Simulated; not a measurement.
**TaH3: rattling a relaxed structure**

The structure comes from a generated guess, relaxed at this level; another structure or a mixture of phases may lie lower.

These are results of DFT PBE, scalar-relativistic, plane waves, PAW, not measurements. Plane waves to 420 eV, a k mesh through Γ of 12×12×6 on the computed 8-atom cell and Gaussian smearing (0.10 eV); no spin polarisation.

The cell below (8 atoms, space group Cmcm (No. 63)) is relaxed within its symmetry.

```
Ta H
1.0
     1.46426   -3.32104    0.00000
     1.46426    3.32104    0.00000
     0.00000    0.00000    5.85074
Ta H
2 6
Cartesian
  1.4643 -1.7297 4.3881
  1.4643 1.7297 1.4627
  1.4643 2.9467 4.3881
  1.4643 -2.9467 1.4627
  1.4643 0.9383 3.2536
  1.4643 -0.9383 0.3282
  1.4643 -0.9383 2.5971
  1.4643 0.9383 5.5225
```

For the test it was strained at random (σ = 1.5 % a component), the atoms were moved at random (σ = 0.10 Å), and all was relaxed again on a coarse 8×8×4 mesh (in the run’s order of axes) with 0.20 eV smearing, with no symmetry imposed.

These runs have no spin–orbit coupling, which can matter for Ta.

Task: What happens?

Result: It returns, within 1 meV/atom of the unmoved cell on that mesh and with the same symmetry when read at 0.1 Å (C2/c at 0.01 Å, so small strains and shifts remain). No instability shows in this cell; modes of other wave vectors, which need another repeat, aren't tested.

Wall time of the runs with 8 atoms in the input, where recorded: PBE single point, 2.8 s; PBE cell relaxation (2 runs), 63 to 87 s each. They ran on one thread of Intel Xeon Platinum 8488C (Sapphire Rapids). The times give a sense of scale, and aren't a controlled comparison. The hosts were shared, and the program was a development build.
